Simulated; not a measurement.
CuO:

```xyz
2
Lattice="2.8363 0.0000 0.0000 -1.4182 2.4563 0.0000 0.0000 0.0000 2.7681" Properties=species:S:1:pos:R:3 pbc="T T T"
Cu    0.0000    0.0000    0.0000
O     1.4182    0.8188    1.3841
```

Measurements of this composition are mostly on another form, of space group No. 15.

```yaml
Program: an electronic-structure code
Task: relaxation of cell and atoms
Functional: PBE
Potentials_or_basis: built-in PAW
Cutoff: "420 eV (not typed: the program's choice for these potentials)"
k_mesh: 11 × 11 × 10
Occupations: fermi-dirac, width 0.05 eV
Spin: no spin polarisation
```

At the start: volume 9.64 Å³/atom.

How do energy, volume and symmetry change on relaxing?

It ends after 7 steps and the volume is 9.69 Å³/atom (+0.5 %); space group P-6m2 (No. 187, to 0.05 Å).

Step by step:
```tsv
step	energy change (eV)	largest force (eV/Å)	volume (Å³)
1	0.0000	0.0000	19.29
2	-0.0169	0.0000	19.39
3	-0.0180	0.0000	19.38
4	-0.0180	0.0000	19.37
5	-0.0189	0.0000	19.37
6	-0.0189	0.0000	19.38
7	-0.0190	0.0000	19.38
```

Final structure:
```
Cu O
1.0
     2.88508    0.00000    0.00000
    -1.44254    2.49855    0.00000
     0.00000    0.00000    2.68839
Cu O
1 1
Cartesian
  0.0000 0.0000 0.0000
  1.4425 0.8328 1.3442
```

Caveat: the plane-wave basis is chosen anew once the cell has moved, so the energies of steps on either side of that aren't comparable; the pressure holds a Pulay correction of +0.7 GPa for the finite cutoff; an odd number of electrons without spin polarisation forces a metal; a magnetic or distorted state may lie lower; the run has no spin polarisation.

Cost: the PBE cell relaxation behind this (2 atoms in its input) took 13 s of wall time on 2 threads of Arm Neoverse V2, with a peak memory of 0.33 GiB. The command was `dft run input.yaml --threads 2 --pin off --max-ram 5632MiB --backend cpu --events-out ev --progress --plain --runs-dir out`. The host was shared, so the time is rough. The program was a development build.
